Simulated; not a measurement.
Electric field gradients in K₂PbS₂O₈

The cell is an entry of the Crystallography Open Database (COD), ions relaxed with PBE at fixed cell.

Space group R-3m:H (No. 166); a = 5.4970, c = 20.8640 Å, γ = 120.00°.

| site | Wyckoff | site symmetry | x | y | z |
| --- | --- | --- | --- | --- | --- |
| K | 6c | 3m | 0.0000 | 0.0000 | 0.7980 |
| Pb | 3a | -3m | 0.0000 | 0.0000 | 0.0000 |
| S | 6c | 3m | 0.0000 | 0.0000 | 0.4025 |
| O6 | 6c | 3m | 0.0000 | 0.0000 | 0.3313 |
| O8 | 18h | .m | 0.2966 | 0.1483 | 0.4271 |

One atom of each set is listed; the run and its k-mesh use a cell of 13 atoms with edges of 7.64, 7.64, 7.64 Å.

All values are calculated (DFT, r2SCAN, plane waves and PAW, scalar-relativistic, 500 eV cutoff, Γ-centred 5×5×5 k-points, Fermi–Dirac smearing 0.02 eV), not measured.

C_Q = eQV_zz/h, which is 24.18 MHz for Q = 1 b and V_zz = 10²¹ V/m²; η = (V_xx − V_yy)/V_zz.

³⁹K: I = 3/2, Q = 60.30 mb; ³³S: I = 3/2, Q = -69.40 mb; 17O: I = 5/2, Q = -25.58 mb. Quadrupole moments are those of Pyykkö's year-2017 table.

Problem. Give the quadrupolar parameters of the distinct sites.

Solution. 

| site | atoms | first shell | V_zz (10²¹ V/m²) | η | C_Q (MHz) |
| --- | --- | --- | --- | --- | --- |
| K | 2 | 10 O at 2.70–2.86 Å | -0.30 | 0.00 | -0.442 |
| Pb | 1 | 6 O at 2.63 Å | -16.18 | 0.00 | – |
| S | 2 | 4 O at 1.49–1.50 Å | -0.69 | 0.00 | 1.16 |
| O6 | 2 | 1 S at 1.49 Å; also 1 K at 2.70 Å, 3 Pb at 3.17 Å | 13.56 | 0.00 | -8.39 |
| O8 | 6 | 1 S at 1.50 Å; also 1 Pb at 2.63 Å, 3 K at 2.86 Å | 13.79 | 0.09 | -8.53 |

An axis of threefold or higher order runs through K, Pb, S and O6, so V_zz lies along it and η is zero. At O8 V_zz points along its bond to S (within 3°).

Pb has no stable isotope with a ground-state quadrupole moment in the table, so no C_Q is given.

The largest force is 0.7 eV/Å, so the atoms aren't at the calculated equilibrium and relaxing them would move these values. Spin–orbit coupling is left out, which by the program's warning shifts gradients at and beside Pb by some per cent, and by up to a factor of two.

The run took 41 s of wall time (41 s of CPU time) and 1.5 GiB at its peak, on 1 thread of Arm Neoverse V2 (aarch64; 8 cores open to the job, memory cap 2.5 GiB, no GPU), a shared host with a load of 0.4 a core.
